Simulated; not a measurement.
## Be started in the widest void in zincblende AlP, 65 atoms, charge +2

All numbers come from an electronic-structure code (PAW, plane waves, no spin–orbit coupling) at the single k point (¼, ¼, ¼) without its symmetry partners. The atoms were relaxed with PBEsol in a fixed cell; other functionals are single points on those atoms unless said otherwise. The valence top and gap of the host come from its small cell on a dense mesh, with the band extrema sought between the mesh points, lined up by the mean potential, PBEsol gap 1.45 eV, HSE06 gap 2.28 eV. The charge correction uses an assumed dielectric constant of 9.8.

Cell: a = 10.940 Å, b = 10.940 Å, c = 10.940 Å, α = 90.00°, β = 90.00°, γ = 90.00°.

Nearest atoms after relaxation, from the placed atom (for vacancies from the middle of the vacant sites): P at 2.28 Å, P at 2.28 Å, P at 2.29 Å, P at 2.31 Å, Al at 2.82 Å, Al at 2.82 Å, Al at 2.82 Å, Al at 2.84 Å.

Chemical potentials μ are those of reference phases of the elements at zero temperature by the same functional (the usual solids, diamond for C, grey Sn, and the molecules H2, N2, O2, F2, Cl2, Br2 and S8).

```csv
functional,E(defect) − E(host) − Σ nμ + q·E_VBM (eV),monopole (eV),alignment (eV),formation energy at E_F = VBM (eV),moment (μB),"wall time, shared host"
PBEsol,-0.85,0.76,0.03,-0.06,0 (no spin),2.2 min on 7 threads of Neoverse-V2 (relaxation)
```

Q: Estimate the formation energy and moment that HSE06 gives on these atoms.

A: -0.75 eV at E_F = VBM (-1.55 eV before the monopole term 0.76 eV and the alignment 0.04 eV), moment 0 (no spin).

Q: How does the monopole term follow by hand for this cubic cell?

A: q²·α·e²/(4πε₀)/(2εL) with the Madelung constant α = 2.837 and e²/4πε₀ = 14.40 eV·Å: 4 × 2.837 × 14.40 / (2 × 9.8 × 10.940) = 0.76 eV.

HSE06 one-electron levels near the gap (the ten most localised at most), from the host's valence top, not corrected for the charge's images:

| level (eV) | spin | filling | atoms sharing it | element of the atom with most weight |
| --- | --- | --- | --- | --- |
| -0.13 | both | 2.00 | 49.9 | spread |
| -0.13 | both | 2.00 | 49.9 | spread |

All elements are taken at their own reference at once; growth conditions shift these energies, within the limits that competing phases set.

One k point and a cell of this size can leave errors of several tenths of an eV in such numbers.
